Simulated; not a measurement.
## What a trial cell of WAu relaxes into

Computed with DFT PBE, scalar-relativistic, plane waves, PAW. Cutoff 420 eV, Γ-centred k mesh, Gaussian smearing, no spin polarisation in the final step.

The start puts WAu on the caesium chloride structure type (Pm-3m, No. 221), with W in place of Cs, Au in place of Cl, at a guessed volume.

```xyz
2
Lattice="3.2820 0.0000 0.0000 0.0000 3.2820 0.0000 0.0000 0.0000 3.2820" Properties=species:S:1:pos:R:3 pbc="T T T"
W     0.0000    0.0000    0.0000
Au    1.6410    1.6410    1.6410
```

Cell and atoms relax at zero pressure; the relaxation can't lower the symmetry of the start. After a coarse first stage the cell is made exact in the group found at 0.06 Å.

Energies over the elements count from the elements' standard structures at the same level, with no empirical corrections.

(1) Describe the relaxed structure.

(2) What are its volume, energy, density and gap?

Results:

(1) It keeps Pm-3m (No. 221). The result has the caesium chloride structure. Conventional cell: a = 3.232 Å. W has 8 Au at 2.80 Å and 6 W at 3.23 Å; Au is coordinated by 8 W at 2.80 Å and 6 Au at 3.23 Å.

```cif
data_structure
_symmetry_space_group_name_H-M 'Pm-3m'
_symmetry_Int_Tables_number 221
_cell_length_a 3.2318
_cell_length_b 3.2318
_cell_length_c 3.2318
_cell_angle_alpha 90.000
_cell_angle_beta 90.000
_cell_angle_gamma 90.000
_cell_volume 33.76
loop_
_atom_site_label
_atom_site_type_symbol
_atom_site_symmetry_multiplicity
_atom_site_Wyckoff_symbol
_atom_site_fract_x
_atom_site_fract_y
_atom_site_fract_z
_atom_site_occupancy
W1 W 1 a 0.00000 0.00000 0.00000 1
Au1 Au 1 b 0.50000 0.50000 0.50000 1
```

(2) The volume per atom is 16.88 Å³. The density is 18.73 g/cm³. The energy over the elements is 0.79 eV/atom and the gap on the 18×18×18 mesh is 0 eV (a metal).

The final run used a 18×18×18 mesh on its 2-atom cell and 0.10 eV smearing. The k mesh leaves about 4 meV/atom of noise in metals. Spin–orbit coupling is left out. A later test with randomly moved atoms lowered the energy by 392 meV/atom on a coarse mesh, so it isn't stable against such moves and is likely a saddle point held by symmetry.

Cost: 6 runs of about 17 core-minutes in all, on Arm Neoverse V2 (shared hosts).